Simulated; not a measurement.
# Re, fcc: geometry optimisation

Computed with an electronic-structure code, DFT, PBEsol, plane waves (420 eV) with PAW, scalar-relativistic. (PAW data from PBE, frozen cores regenerated.)

k-point mesh 14×14×14, Fermi-Dirac smearing 0.1 eV, no spin polarisation. Cell and atoms relax.

Starting structure:

```yaml
crystal:
  lattice:
    - [0.0, 1.9449117208, 1.9449117208]
    - [1.9449117208, 0.0, 1.9449117208]
    - [1.9449117208, 1.9449117208, 0.0]
  atoms:
    - { symbol: Re, position: [0.0, 0.0, 0.0] }
hamiltonian:
  xc: pbesol
  pseudopotentials:
    kind: paw
    paw:
      Re: "pseudopotentials/Re.paw"
basis:
  ecutwfc: 420
  fft_grid_basis: typed
kpoints:
  mp_grid: { grid: [14, 14, 14], shift: [0, 0, 0] }
magnetization:
  spin_polarized: false
scf:
  occupations: { method: fermi_dirac, width: 0.1 }
relax:
  max_steps: 60
  f_tol: 0.01
  cell: {}
output:
  write_density: true
  write_potential: true
  elf: true
  volumetric_format: npy
```

The pressure at the start is -2.8 GPa. By how much does the volume change?

From 14.71 to 14.61 Å³ per atom, -0.7 %. The final cell has a = 3.880 Å.

How much energy does the relaxation gain?

0.9 meV per atom.

Path of the relaxation (the plane waves are chosen anew near the end, which can shift the energy a little):

| step | E − E(final) (meV/atom) | V (Å³/atom) | P (GPa) | max force (eV/Å) |
| --- | --- | --- | --- | --- |
| 0 | 0.94 | 14.714 | -2.80 | 0.000 |
| 1 | -0.11 | 14.610 | -0.08 | 0.000 |
| 2 | -0.11 | 14.606 | 0.00 | 0.000 |
| 3 | 0.00 | 14.606 | 0.00 | 0.000 |

Cost: the PBEsol relaxation behind this took 5.7 s (wall time) on 2 threads of Intel Xeon Platinum 8259CL (Skylake/Cascade Lake). The host was shared with other jobs. The program was a development build.
